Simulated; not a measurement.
The calculation used an electronic-structure code, DFT PBE, scalar-relativistic, plane waves, PAW, and for the lanthanide a 4f-in-core norm-conserving potential. All cells share a 660 eV cutoff and Γ-centred k meshes spaced at most about 0.3 Å⁻¹ (about 0.25 or finer for metals, 2π included). No spin polarisation.

Each guess is relaxed in cell and atoms at zero pressure, on a coarse mesh first where it starts far from rest and then on a converged one. The steps can't lower the symmetry of the start, but it can rise. Energies are static (0 K, no zero-point motion).

Two unrelaxed guesses for Pr₃Mo:

A.

```
CELL_PARAMETERS angstrom
5.71007 0.00000 0.00000
0.00000 5.71007 0.00000
0.00000 0.00000 3.71543
ATOMIC_POSITIONS crystal
Pr 0.00000 0.50000 0.00000
Pr 0.50000 0.00000 0.00000
Pr 0.00000 0.00000 0.00000
Mo 0.50000 0.50000 0.50000
```

B.

```
CELL_PARAMETERS angstrom
5.00518 0.00000 0.00000
0.00000 5.00518 0.00000
0.00000 0.00000 5.00518
ATOMIC_POSITIONS crystal
Pr 0.00000 0.50000 0.50000
Pr 0.50000 0.00000 0.50000
Pr 0.50000 0.50000 0.00000
Mo 0.50000 0.50000 0.50000
```

Problem. Where do they end, and which end is lower?

Solution. B ends lower, by 230 meV/atom. A: P4/mmm at 30.3 Å³/atom → P4/mmm at 29.3 Å³/atom; B: Pm-3m at 31.3 Å³/atom → Pm-3m (ReO3 type) at 43.9 Å³/atom. Counting all near atoms (those within 1.25 times the shortest distance at each site; a slash parts the counts of unlike sites), the end of A has Pr 6/8, Mo 10 and the end of B has Pr 2, Mo 6. End of A. Conventional cell: a = 6.098 Å, c = 3.147 Å. Pr on a site of symmetry mmm has 4 Pr at 3.05–3.15 Å, 4 Mo at 3.43 Å and 8 Pr at 4.31–4.38 Å; Pr on a site of symmetry 4/mmm is surrounded by 6 Pr at 3.05–3.15 Å and 8 Pr at 4.38 Å; Mo is surrounded by 2 Mo at 3.15 Å and 8 Pr at 3.43 Å. End of B. Conventional cell: a = 5.599 Å. Around Pr lie 2 Mo at 2.80 Å and 8 Pr at 3.96 Å; around Mo lie 6 Pr at 2.80 Å.

Ends held by symmetry can be saddle points. Neither end is the lowest form computed: that has the Cu3Au (L1_2) type, space group Pm-3m (No. 221) and lies 250 meV/atom below the better end. Even the lowest of the cells shown lies +0.80 eV/atom against the elements. Some candidate types were left out of the draw beforehand, so a known form may be missing.

The lanthanide is trivalent by construction, without f bands, f moments or other valences. The reference runs of the other elements, and any phases without the lanthanide, used 420 eV, which shifts energies against them by under 10 meV/atom. The lanthanide's reference is the lowest of its hcp, dhcp and fcc cells.
